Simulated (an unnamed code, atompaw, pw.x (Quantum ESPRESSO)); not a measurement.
**B: does the PAW (atompaw) potential hold in the solid?**

* Element: B
* Generator: atompaw 4.2.0.5
* Type: PAW
* Functional: PBE
* Relativity: scalar-relativistic
* Frozen core: [He]
* Valence charge: 3
* Reference configuration: 2s1.75 2p1.25
* Partial waves: 2s (bound): rc 1.60 bohr; 2s channel at -0.25 Ry: rc 1.60 bohr; 2p (bound): rc 3.00 bohr; 2p channel at 3.3 Ry: rc 3.00 bohr; 3d channel at 0.3 Ry: rc 3.00 bohr; 3d channel at 1.25 Ry: rc 3.00 bohr
* Local potential: ultrasoft scheme with l = 3 at 0 Ry, radius 2.45 bohr
* Core correction: smooth core density matched at 1.70 bohr
* Augmentation charge: sinc compensation charge, radius 2.85 bohr; PAW radius 3.00 bohr; waves and projectors: custom rrkj gramschmidtortho

Atomic tests: cutoffs needed: 6 Ry and 8 Ry (the cutoffs (Ry, on a coarse ladder) from which the occupation-weighted sum of valence levels, in a spherical-Bessel basis at the reference potential, stays within 10 and 1 mRy of its value at 400 Ry); ghost test: no extra level below or beside the all-electron valence levels (s, p, d, f tested) (spherical-Bessel basis up to 400 Ry, 20 bohr box); lowest eigenvalue of the overlap operator: 0.65 (s channel).

Crystal test: bcc B in pw.x 7.5, no spin, 18³ k-points, Fermi–Dirac smearing 0.01 Ry, cutoffs 40/400 Ry. The reference is all-electron LAPW (unnamed code) with the same functional, mesh and smearing; V0 and B0 come from Birch–Murnaghan fits to the pressures at five volumes. Errors are pseudo minus all-electron; Δ is the rms difference of the E(V) curves that follow from these fits, minima aligned, over ±6 % about the mean V0. Mesh and smearing are coarse, so the numbers serve the comparison and aren't converged zero-temperature values; the lattice is a test structure that the element need not adopt.

```json
{"V (Å³/atom)": "5.869", "P all-electron (GPa)": "11.78", "P pseudo (GPa)": "44.34"}
{"V (Å³/atom)": "6.024", "P all-electron (GPa)": "4.93", "P pseudo (GPa)": "34.69"}
{"V (Å³/atom)": "6.178", "P all-electron (GPa)": "-1.02", "P pseudo (GPa)": "26.35"}
{"V (Å³/atom)": "6.332", "P all-electron (GPa)": "-6.17", "P pseudo (GPa)": "19.15"}
{"V (Å³/atom)": "6.487", "P all-electron (GPa)": "-10.61", "P pseudo (GPa)": "12.92"}
```

All-electron: a0 = 2.308 Å (V0 = 6.15 Å³/atom), B0 = 225.7 GPa.

Pseudopotential: mean pressure error (GPa): +27.71. The pressure does not cross zero within the volumes sampled, so no fit is given. The largest radius (3.00 bohr) exceeds half the bond length (1.89 bohr), so the spheres overlap, which is one possible source of error among others. This is a poor potential for the solid.

Q: At the middle volume, how do free energy and pressure move when the wave cutoff is lowered (ecutrho held at 400 Ry)?

A:

| cutoff (Ry) | shift of F (meV/atom) | shift of P (GPa) |
| --- | --- | --- |
| 18 | +5.1 | +0.02 |
| 24 | +1.5 | -0.08 |
| 32 | +0.3 | -0.05 |

The run at the middle volume (195 k-points, 9 iterations) took about 3.5 s on one core of a shared host (AMD EPYC 9R45 96-Core Processor, 96 threads, 376 GiB, load 47).
